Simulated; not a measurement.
# Two states of SrCu$_{2}$Ir

```
Ir Sr Cu
1.0
     4.17405    0.00000    0.00000
    -2.18486   -5.41164    0.00000
     0.00000    0.00000   16.05702
Ir Sr Cu
1 1 2
Direct
  0.81339 0.34869 0.18199
  0.09667 0.92065 0.06047
  0.39785 0.45130 0.10275
  0.88999 0.40718 0.02950
```

Method: r2SCAN, with U_eff = 2.39 eV on Cu d (all-electron-ortho-atomic projectors); PAW, plane waves to 500 eV, 5×4×1 Γ-centred mesh, gaussian occupations (width 0.0159 eV), atoms fixed.

State A: Ir1 up (collinear spin). State B: no moments (no spin polarisation).

Problem. Compare the two self-consistent states.

Solution. State A is lower by 29.5 meV an atom at zero smearing.

```tsv
state	free energy (meV/atom)	largest moment in a small sphere (μB)	net moment (μB/cell)	gap on mesh (eV)	pressure (GPa)	largest force (eV/Å)
A	0.0	0.67	1.10	metal	-1.2	1.95
B	29.4	0.00	0.00	metal	-1.3	2.29
```

Origin: a slab in vacuum, so it need not be a known compound. Caveats: the exchange-correlation potential is rough where the density is thin; the k mesh is coarse if the cell is a metal; atoms or cell far from equilibrium; stress is the mean over slab and vacuum.

Cost: of two timed runs behind this (inputs of 4 atoms), the shorter needed 2.5 min of wall time and the longer 4.8 min, on one thread (processor not recorded). The program was a development build.
